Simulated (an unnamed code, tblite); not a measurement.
TiSeS: GFN1-xTB, run from Python

These are simulated results from tblite 0.8.0, not measurements. The cell was built from a prototype and was relaxed with r2SCAN in plane waves (unnamed code). It may be hypothetical. It is a single sheet, repeated along a and b, with vacuum along c. All runs are without spin polarisation.

The sheet's in-plane cell has a = 3.488 Å, b = 3.488 Å (γ = 120.0°), and its outermost atoms lie 2.92 Å apart along the normal. Ti has 3 S at 2.41 Å and 3 Se at 2.57 Å; S has 3 Ti at 2.41 Å; Se has 3 Ti at 2.57 Å.

tblite solves periodic systems at the zone centre alone, so the script builds a cluster of 3×3×1 conventional cells (27 atoms), which folds in a coarse mesh of k points.

run.py reads:

```python
import json
from ase import Atoms
from ase.build import make_supercell
from ase.units import Bohr, GPa, Hartree
from tblite.interface import Calculator

atoms = Atoms(['Ti', 'S', 'Se'],
              cell=[[3.48836496, 0.0, 0.0], [-1.74418248, 3.02101267, 0.0], [0.0, 0.0, 30.30173409]],
              scaled_positions=[[0.0, 0.0, 0.299949614], [0.333333333, 0.666666667, 0.343694482], [0.666666667, 0.333333333, 0.247394018]],
              pbc=True)
cluster = make_supercell(atoms, [[3, 0, 0], [0, 3, 0], [0, 0, 1]])
calc = Calculator('GFN1-xTB', cluster.numbers, cluster.positions / Bohr, lattice=cluster.cell[:] / Bohr, periodic=cluster.pbc)
calc.set('temperature', 0.02 / Hartree)
calc.set('max-iter', 150)
res = calc.singlepoint()
levels = res.get('orbital-energies') * Hartree
nv = round(res.get('orbital-occupations').sum() / 2)
cells = len(cluster) // len(atoms)
out = {'energy_per_cell': res.get('energy') * Hartree / cells, 'homo': levels[nv - 1], 'lumo': levels[nv],
       'stress': (-res.get('virial') * Hartree / cluster.get_volume() / GPa).tolist(), 'charges': res.get('charges')[:len(atoms)].tolist(), 'electrons': 2 * nv / cells}
json.dump(out, open('results.json', 'w'))
for key, value in out.items():
    print(key, value)
```

Command: `python run.py`.

What it printed:

```
------------------------------------------------------------
  cycle        total energy    energy error   density error
------------------------------------------------------------
      1     -66.89979648200  -6.6893258E+01   8.6745732E-01
      2     -63.10833010320   3.7914664E+00   2.8362464E+00
      3     -74.92013342763  -1.1811803E+01   4.2717057E-01
      4     -70.76824281787   4.1518906E+00   4.6600768E-01
      5     -73.49053442893  -2.7222916E+00   4.9855066E-01
      6     -75.75482696329  -2.2642925E+00   3.0753993E-01
      7     -75.94966632555  -1.9483936E-01   2.4854332E-01
      8     -76.20413681577  -2.5447049E-01   4.4796283E-02
      9     -76.22580013362  -2.1663318E-02   1.8046708E-02
     10     -76.22538719482   4.1293879E-04   3.8417265E-02
     11     -76.20073990722   2.4647288E-02   8.0339110E-02
     12     -76.22186343835  -2.1123531E-02   4.6148040E-02
     13     -76.22917208093  -7.3086426E-03   2.3150787E-02
     14     -76.23098803754  -1.8159566E-03   9.4535572E-03
     15     -76.23119171322  -2.0367567E-04   8.5988477E-03
     16     -76.22996160148   1.2301117E-03   1.7299197E-02
     17     -76.23088451424  -9.2291276E-04   7.7343789E-03
     18     -76.22900822687   1.8762874E-03   1.9166667E-02
     19     -76.23070074378  -1.6925169E-03   1.1386921E-02
     20     -76.23133364037  -6.3289659E-04   3.5450515E-03
     21     -76.23139212709  -5.8486715E-05   1.7419449E-03
     22     -76.23141264994  -2.0522853E-05   6.4723394E-04
     23     -76.23140394916   8.7007793E-06   1.5337664E-03
     24     -76.23141717874  -1.3229580E-05   3.2228684E-04
     25     -76.23141701996   1.5878304E-07   3.6715431E-04
     26     -76.23141761662  -5.9666527E-07   1.9141297E-04
     27     -76.23141778561  -1.6899119E-07   1.3515614E-04
     28     -76.23141761879   1.6682787E-07   2.1987482E-04
     29     -76.23141781747  -1.9868303E-07   1.2291561E-04
     30     -76.23141790237  -8.4898502E-08   2.8469778E-05
     31     -76.23141790691  -4.5400981E-09   8.0185373E-06
------------------------------------------------------------

energy_per_cell -230.4847266499682
homo -10.400753365485892
lumo -10.36309124583908
stress [[-0.030925306904047177, -2.8877901554473054e-07, 6.098053282400743e-09], [-2.887790155227446e-07, -0.030925656448087677, 5.91471839275058e-09], [6.098053316806945e-09, 5.914718438089514e-09, -1.200127619423001]]
charges [0.25851751950091895, -0.18031678622985572, -0.0782387504672562]
electrons 16.0
```

The cycle table is in hartree for the whole cluster, and the lines after it are in eV (the energy for one cell). The printed stress is in GPa and positive in compression, and the pressure is its mean diagonal, here averaged over the vacuum too.

GFN1-xTB gives a gap of 0.04 eV. On the same cell, plane-wave PBE (unnamed code, 12×12×1 k points and the special points) gives no gap (an overlap of 0.21 eV at the points read) and r2SCAN no gap (an overlap of 0.01 eV at the points read); on shared hosts these took about 17 and 48 core-seconds on the 3-atom cell.

xTB was fitted mostly to molecules, and a small cluster samples few k points, so gaps, pressures and kinks along a curve can be far from a solid's.

The runs are scalar-relativistic, without spin-orbit coupling.
